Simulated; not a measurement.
# Os: levels along high-symmetry lines

```
CELL_PARAMETERS angstrom
0.00000 2.77825 2.77825
2.77825 0.00000 2.77825
2.77825 2.77825 0.00000
ATOMIC_POSITIONS crystal
Os 0.00000 0.00000 0.00000
Os 0.25000 0.25000 0.25000
```

Atom numbers follow the list: Os1, Os2.

The cell was built from the diamond type and relaxed in the same program, and has space group Fd-3m; it needn't be a known or the stable phase.

Spin–orbit coupling is left out, though it moves levels of the heavy atoms by tenths of an eV or more.

Level of theory: DFT, r2SCAN, all-electron LAPW, scalar-relativistic.

Settings: a Γ-centred 10×10×10 k mesh, Fermi–Dirac smearing of 0.08 eV, basis error target 0.25 meV/atom, no spin polarisation.

Points in fractions of the reciprocal vectors of this cell: Γ (0, 0, 0), X (0.5, 0, 0.5), U (0.625, 0.25, 0.625), K (0.375, 0.375, 0.75), L (0.5, 0.5, 0.5), W (0.5, 0.25, 0.75). The path joins them by straight lines in the order Γ–X–U–K–Γ–L–W–X; legs that retrace an earlier one aren't tabulated. Energies are in eV from the Fermi level.

Task: Is there a gap?

Result: none: bands cross the Fermi level, a metal.

Task: List the levels between -8 and 6 eV at the symmetry points.

Result: 
Γ: -7.83, -4.39 (×2), -3.75 (×3), -0.53 (×3), 2.61 (×2)
X: -5.01 (×2), -3.94 (×2), -2.98 (×2), -1.39 (×2), 2.31 (×2), 3.56 (×2), 4.36 (×2)
U: -5.28, -4.66, -4.25, -4.03, -3.16, -1.83, -1.82, -1.43, 1.94, 2.58, 2.65, 2.81, 4.14
K: -5.28, -4.66, -4.25, -4.03, -3.16, -1.83, -1.82, -1.43, 1.94, 2.58, 2.65, 2.81, 4.14
L: -5.33, -4.17, -4.00 (×2), -3.99 (×2), -1.52, 0.33 (×2), 1.92 (×2), 3.03
W: -5.15 (×2), -3.91 (×2), -2.20 (×2), -2.02 (×2), 2.86 (×2), 2.93 (×2), 3.88 (×2)

The run behind this (2 atoms in its input) took 73 s of wall time on one thread (processor not recorded). The program was a development build.
